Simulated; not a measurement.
## Single point on Ti

System: elemental Ti built from the bcc lattice (two-atom cell) and then distorted.

All-electron LAPW; functional PBE; scalar-relativistic, point nucleus. Sampling: 2×2×2 (shift 0.5, 0.5, 0.5 mesh steps) mesh with 0.15 eV Fermi–Dirac smearing (a coarse mesh, not converged over the zone). For a metal, stress, forces and moments on so few k-points can be far from the converged ones. The run is spin-unpolarised.

Extended XYZ with forces in eV/Å (energy in eV, pressure in GPa):

```xyz
2
Lattice="2.9186 0.0103 -0.0346 0.0103 3.1398 -0.0050 -0.0346 -0.0050 3.0043" Properties=species:S:1:pos:R:3:forces:R:3 pbc="T T T" free_energy=-46464.6584 pressure=60.21
Ti    0.2800    0.5875    0.1425    0.0111    0.2987   -0.0035
Ti    1.7181    2.2485    1.6315   -0.0111   -0.2987    0.0035
```

Stress (GPa; xx, yy, zz, yz, xz, xy; compression positive): 64.20, 56.79, 59.63, 0.47, 2.17, -0.91.

Problem. What does PBE (spin-polarised) give for this geometry? Collinear spin, started from moments of 2, 2 μB in the order of the atoms; one start, so the state needn't be the lowest.

Solution. Relative to PBE without spin, the pressure decreases by 1.63 GPa to 58.58 GPa, and the forces move by 0.913 eV/Å (r.m.s. over the atoms). The free energy drops by 181.6 meV an atom. The total moment is 3.81 μB. The absolute moment is 3.81 μB.

Forces in eV/Å:
```
Ti1  -0.102  1.201  0.082
Ti2   0.102 -1.201 -0.082
```
